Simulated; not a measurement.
# ThTe (CsCl type): equation of state and elastic constants

An exercise on one series of results from a longer session: the logs are not shown, and one member is left open.

Computed with an electronic-structure code (DFT r²SCAN, scalar-relativistic, plane waves, PAW, unless a step's input says otherwise).

**Starting point**

Symmetry: Pm-3m, No. 221, cubic system. Conventional cell: a = 3.861 Å, b = 3.861 Å, c = 3.861 Å, α = 90.00°, β = 90.00°, γ = 90.00°. Th (site symmetry m-3m) is surrounded by 8 Te at 3.34 Å. Te (site symmetry m-3m) is surrounded by 8 Th at 3.34 Å.

As a file:

```
Th Te
1.0
     3.86144    0.00000    0.00000
     0.00000    3.86144    0.00000
     0.00000    0.00000    3.86144
Th Te
1 1
Cartesian
  0.0000 0.0000 0.0000
  1.9307 1.9307 1.9307
```

This cell comes from an earlier session at r²SCAN: 28.788 Å³/atom at 0.00 GPa, on a 10×10×10 mesh.

Volume factors to run: 0.980, 1.020, 0.960, 1.040, 1.070.

The first run:

Input file input.yaml:

```yaml
crystal:
  lattice:
    - [3.8355233632, 0.0, 0.0]
    - [0.0, 3.8355233632, 0.0]
    - [0.0, 0.0, 3.8355233632]
  atoms:
    - { symbol: Th, position: [0.0, 0.0, 0.0] }
    - { symbol: Te, position: [0.5, 0.5, 0.5] }
basis:
  ecutwfc: 500
  ecutrho_ratio: 4
kpoints:
  mp_grid: { grid: [10, 10, 10] }
hamiltonian:
  xc: r2scan
scf:
  occupations: { method: gaussian, width: 0.05 }
output:
  forces: true
  stress: true
  eigenvalues: true
```

Steps of the session up to this table: Volume × 0.980; At 1.020 of the relaxed volume; Scaling the volume by 0.960; Scaling the volume by 1.040; At 1.070 of the relaxed volume.

One table of the session follows, with a row left open; its other results are not shown here.

It belongs to the step «The fit». 

| volume (Å³/atom) | energy (meV/atom) | pressure (GPa) |
| --- | --- | --- |
| 27.637 | 13.45 | 3.87 |
| 28.213 | ? | ? |
| 28.788 | 0.00 | 0.00 |
| 29.364 | 3.01 | -1.65 |
| 29.940 | 11.66 | -3.13 |
| 30.804 | 33.95 | -5.08 |

**Question.** Estimate the row for volume (Å³/atom) = 28.213.

Worked estimate for «energy (meV/atom)». A straight line through the neighbours (27.637, 13.45) and (28.788, 0.00) gives 13.45 + (0.00 − 13.45) × (28.213 − 27.637) / (28.788 − 27.637) = 6.72; a parabola fitted to 3 rows on both sides gives 3.48.

As computed: energy (meV/atom): 3.24; pressure (GPa): 1.83. In «energy (meV/atom)» the line misses by +3.48 and the parabola by +0.24.

Wall-clock times with 2 atoms in the input, where recorded: r2SCAN single point (6 runs), 6.4 to 25 s each; r2SCAN elastic-constant run, 74 s. They ran on 2 threads (processor not recorded). Each time covers all that its run computed. The program was a development build.
